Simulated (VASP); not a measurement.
The system is Sc2C.

```xyz
3
Lattice="0.0000 2.8209 2.8209 2.8209 0.0000 2.8209 2.8209 2.8209 0.0000" Properties=species:S:1:pos:R:3 pbc="T T T"
Sc    4.2314    4.2314    4.2314
Sc    1.4105    1.4105    1.4105
C     0.0000    0.0000    0.0000
```

The cell was built by a generator and needn't be a form met in nature.

| Property | Result |
| --- | --- |
| Program | VASP 6.6.1 |
| Task | relaxation of cell and atoms |
| Functional | RPBE |
| Potentials or basis | VASP PAW PBE potentials, release 64 (Sc_sv, C) |
| Cutoff | 600 eV |
| k mesh | 8 × 8 × 8 |
| Occupations | gaussian, width 0.05 eV |
| Spin | no spin polarisation |

At the start: pressure 3.5 GPa; volume 14.97 Å³/atom.

Question: Where does the relaxation end?

Answer: Over 3 steps the energy falls by 4.9 meV/atom and the volume is 15.42 Å³/atom (+3.0 %); space group Fm-3m (No. 225, to 0.05 Å).

The path:
| step | energy change (eV) | largest force (eV/Å) | pressure (GPa) | volume (Å³) |
| --- | --- | --- | --- | --- |
| 1 | 0.0000 | 0.0000 | 3.52 | 44.90 |
| 2 | -0.0099 | 0.0000 | -1.86 | 47.07 |
| 3 | -0.0147 | 0.0000 | 0.00 | 46.26 |

Final structure:
```xyz
3
Lattice="0.0000 2.8493 2.8493 2.8493 0.0000 2.8493 2.8493 2.8493 0.0000" Properties=species:S:1:pos:R:3 pbc="T T T"
Sc    4.2739    4.2739    4.2739
Sc    1.4246    1.4246    1.4246
C     0.0000    0.0000    0.0000
```

Caveat: the PAW data sets were made with another functional, which shifts forces and pressure a little.

The RPBE cell relaxation behind this (3 atoms in its input) took 50 s of wall time on one MPI rank of Intel Xeon Platinum 8259CL (Skylake/Cascade Lake). The command was `mpirun -np 1 vasp_std > vasp.out`. The host was shared with other jobs.
